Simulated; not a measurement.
# What spin–orbit coupling does to the bands of GeS

```
Ge S
1.0
     0.00000    2.71803    2.71803
     2.71803    0.00000    2.71803
     2.71803    2.71803    0.00000
Ge S
1 1
Cartesian
  0.0000 0.0000 0.0000
  2.7180 2.7180 2.7180
```

Atoms are numbered in the order listed.

Conventional cell: a = 5.436 Å, b = 5.436 Å, c = 5.436 Å, α = 90.00°, β = 90.00°, γ = 90.00°. Ge (atom 1) is surrounded by 6 S at 2.72 Å. Around S (atom 2) lie 6 Ge at 2.72 Å.

The cell was built from the rocksalt type and relaxed in the same program, and has space group Fm-3m; it needn't be a known or the stable phase.

Levels of theory: DFT, PBE, all-electron LAPW, scalar-relativistic; DFT, PBE, all-electron LAPW, Dirac equation with spin-orbit coupling.

Numerical set-up: a Γ-centred 14×14×14 k mesh, Fermi–Dirac smearing of 0.05 eV, basis error target 1 meV/atom, no spin polarisation.

Levels between -8 and 0 eV, each run counted from its own valence-band top. Scalar levels are listed once for both spins; with the coupling every spinor state is counted. Levels near the edges of the range can cross them.

At Γ (0.000, 0.000, 0.000) the scalar-relativistic levels are -5.29, -2.79 (×3). What are they with spin–orbit coupling?

-5.28 (×2), -2.86 (×2), -2.74 (×4).

Without the coupling the gap is 0.11 eV, direct at L (0.5, 0.5, 0.5) (so small a gap may close at points that the mesh and path miss). And with it?

0.13 eV, direct at L (0.5, 0.5, 0.5) (so small a gap may close at points that the mesh and path miss).

Cost: of two timed runs behind this (inputs of 2 atoms), the shorter took 19 s of wall time and the longer 2.8 min, on one thread (processor not recorded). The program was a development build.
